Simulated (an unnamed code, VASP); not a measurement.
**One calculation of Mn, two programs**

INCAR

```
ALGO     = Normal         # electronic algorithm
EDIFF    = 1E-6           # SCF threshold, eV
ENCUT    = 520            # plane-wave cutoff, eV
GGA      = PE             # functional
ISIF     = 2              # what is computed and relaxed
ISMEAR   = -5             # smearing method
LASPH    = True           # aspherical terms in the spheres
LCHARG   = False          # write CHGCAR
LREAL    = False          # projectors in reciprocal space
LWAVE    = False          # write WAVECAR
NBANDS   = 20             # bands
NELM     = 80             # most SCF steps
PREC     = Accurate       # precision mode
SIGMA    = 0.1            # smearing width, eV
```

File KPOINTS:

```
k-points
0
Gamma
  8 8 4
```

POSCAR

```
Mn
1.0
    1.2314460000      2.1329270000      0.0000000000
   -1.2314460000      2.1329270000      0.0000000000
    0.0000000000      0.0000000000      4.6447100000
Mn
2
Direct
    0.3333300000      0.3333400000      0.2500000000
    0.6666600000      0.6666700000      0.7500000000
```

Input for the unnamed code:

```yaml
crystal:
  lattice:
    - [1.231446, 2.132927, 0.0]
    - [-1.231446, 2.132927, 0.0]
    - [0.0, 0.0, 4.64471]
  atoms:
    - { symbol: Mn, position: [0.33333, 0.33334, 0.25] }
    - { symbol: Mn, position: [0.66666, 0.66667, 0.75] }
  symmetry: { tolerance: 0.0003 }
kpoints:
  mp_grid: { grid: [8, 8, 4], shift: [0, 0, 0] }
magnetization:
  spin_polarized: false
scf:
  occupations: { method: tetrahedron }
hamiltonian:
  pseudopotentials: { kind: paw }
  xc: pbe
basis:
  ecutwfc: 420
output:
  forces: true
  stress: true
  eigenvalues: true
```

The cell was built by a generator and needn't be a form met in nature.

Alike in both runs: task single point; functional PBE; k mesh 8 × 8 × 4; occupations tetrahedron; no spin polarisation.

```csv
,VASP,unnamed code
version,VASP 6.6.1,unnamed code
potentials or method,"VASP PAW PBE potentials, release 64 (Mn_pv)",PAW plane waves
plane-wave cutoff (eV),520,420
valence electrons in the cell,26,30
```

```tsv
	VASP	unnamed code	unnamed code less VASP
gap on the k mesh at the Fermi level (eV)	none	none	-
pressure (GPa)	-22.6	-22.5	+0.09
largest component of the traceless stress (GPa)	25.88	25.37	-0.505
```

A gap of «none» marks a metal or a gap that the smearing closes. The two sets of potentials don't hold the same shells in valence. The unnamed code warned: «band_table_not_solved_further».

Caveats: the k mesh is coarse (spacing up to 0.37 Å⁻¹), so the values aren't converged; so large a pressure means that the cell lies far from this level's equilibrium, or that cutoff or potentials fall short (VASP); the run has no spin polarisation; tetrahedron occupations give inexact forces and stress in metals. Spin polarisation is off, so any magnetic state and its effect on volume and gap are missing.

Cost of the runs:

|  | unnamed code | VASP |
| --- | --- | --- |
| wall time | 0.74 s | not given |
| run on | 1 thread | 1 core |
| processor | Arm Neoverse V2 | AMD EPYC 7R43 (Zen 3) |
| launch command | `dft run input.yaml --threads 1 --pin off --max-ram 2560MiB --backend cpu --events-out ev --progress --plain --runs-dir out` | `mpirun -np 1 vasp_std > vasp.out` |

Each run was timed once on a shared host, so it is rough. A run may also have computed things that aren't shown. The unnamed code was a development build. These times show the scale of the cost.
